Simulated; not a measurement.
Cu Kα1 powder pattern (kinematic, no thermal factors).
| 2θ (°) | relative intensity |
| --- | --- |
| 12.71 | 5 |
| 18.02 | 2 |
| 25.59 | 100 |
| 25.95 | 55 |
| 28.67 | 7 |
| 31.77 | 71 |
| 36.50 | 46 |
| 36.76 | 57 |
| 38.80 | 10 |
| 41.23 | 6 |
| 45.33 | 16 |
| 47.05 | 6 |
| 49.78 | 11 |
| 52.57 | 13 |
| 52.77 | 33 |
| 56.22 | 33 |
| 56.79 | 22 |
| 58.46 | 2 |
| 59.35 | 13 |
| 62.75 | 5 |
| 63.28 | 18 |
| 64.84 | 4 |
| 67.22 | 6 |
| 70.91 | 4 |
| 71.89 | 13 |
| 73.20 | 6 |
| 75.32 | 9 |
| 77.55 | 3 |
| 79.01 | 2 |
| 80.58 | 7 |
| 81.06 | 11 |
| 81.86 | 5 |
| 83.25 | 2 |
| 83.41 | 15 |
| 84.69 | 5 |
| 88.12 | 6 |
| 88.89 | 3 |
| 89.05 | 3 |

The pattern is computed from a structure relaxed with the program, DFT PBE, scalar-relativistic, plane waves, PAW, and for the lanthanide a 4f-in-core norm-conserving potential. No spin polarisation. Its elements are P, Sm.

Problem. Give the structure.

Solution. Sm4P.
Space group I4/mmm (No. 139). a = 9.840 Å, b = 9.840 Å, c = 3.660 Å, α = 90.00°, β = 90.00°, γ = 90.00°
| atom | site | symmetry | x | y | z |
| --- | --- | --- | --- | --- | --- |
| Sm | 8j | m2m. | 0.7737 | 0.5000 | 0.0000 |
| P | 2b | 4/mmm | 0.0000 | 0.0000 | 0.5000 |

A pattern alone doesn't exclude other cells with like lines; this is the one computed.

Another cell of Sm4P relaxed alike, in I4/m, lies 0.41 eV/atom lower, so this cell isn't the stable form at this level.

It was reached by relaxing an invented guess, and it needn't be the stable form of this composition.

The lanthanide is trivalent by construction, without f bands, f moments or other valences.

Wall time of the runs with 5 atoms in the input, where recorded: PBE single point, 5.8 min; PBE cell relaxation (2 runs), 9.3 to 16 min each. They ran on one thread of Intel Xeon at 2.7 GHz. Launch command: `dft run input.yaml --threads 1 --pin off --max-ram 2560MiB --backend cpu --events-out ev --progress --plain --runs-dir out`. This isn't a like-for-like benchmark. The hosts were shared, and the program was a development build.
